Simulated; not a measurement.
The calculation used DFT PBE, scalar-relativistic, plane waves, PAW, and for the lanthanide a 4f-in-core norm-conserving potential. Several structures of Dy4Au were relaxed, and the powder pattern of one of them was computed from 10° to 70° in 2θ (λ = 1.5406 Å; lines under 1 % are left out).

Cu Kα1 powder pattern (kinematic, no thermal factors).
2θ (°) (relative intensity): 16.16 (29), 16.74 (63), 23.34 (10), 28.18 (8), 32.65 (100), 32.95 (4), 33.84 (30), 36.90 (55), 37.72 (7), 43.65 (5), 44.60 (5), 47.07 (3), 47.73 (70), 49.87 (2), 51.78 (4), 52.98 (1), 54.60 (1), 56.35 (5), 58.26 (19), 60.89 (2), 61.08 (13), 61.64 (2), 62.56 (12), 63.63 (1), 68.41 (12), 69.11 (23)

Question: Which structure gives it?
A. Space group P-43m (No. 215), cubic, a = 5.571 Å. Dy has 1 Au at 2.72 Å, 3 Dy at 3.44 Å and 6 Dy at 3.97 Å; around Au lie 4 Dy at 2.72 Å.
B. Space group P6/mmm (No. 191), hexagonal, a = 6.329 Å, c = 5.293 Å. Around Dy on a site of symmetry mmm lie 4 Dy at 3.16 Å, 2 Au at 3.16 Å and 4 Dy at 4.13 Å; around Dy on a site of symmetry 6/mmm lie 2 Au at 2.65 Å and 12 Dy at 4.13 Å; Au has 2 Dy at 2.65 Å and 6 Dy at 3.16 Å.
C. Space group Im-3m (No. 229), cubic, a = 6.865 Å. Dy has 2 Au at 2.97 Å and 6 Dy at 3.43 Å; Au is surrounded by 8 Dy at 2.97 Å.

Answer: B. Its strongest line, at 2θ = 32.65°, has d = λ/(2 sin θ) = 2.741 Å and is the (2 0 0) reflection of the conventional P6/mmm cell with a = 6.329 Å, c = 5.293 Å. The others have their strongest lines at 27.7° (A); 37.0° (C).

The cells needn't be stable.

The lanthanide is trivalent by construction, without f bands, f moments or other valences.
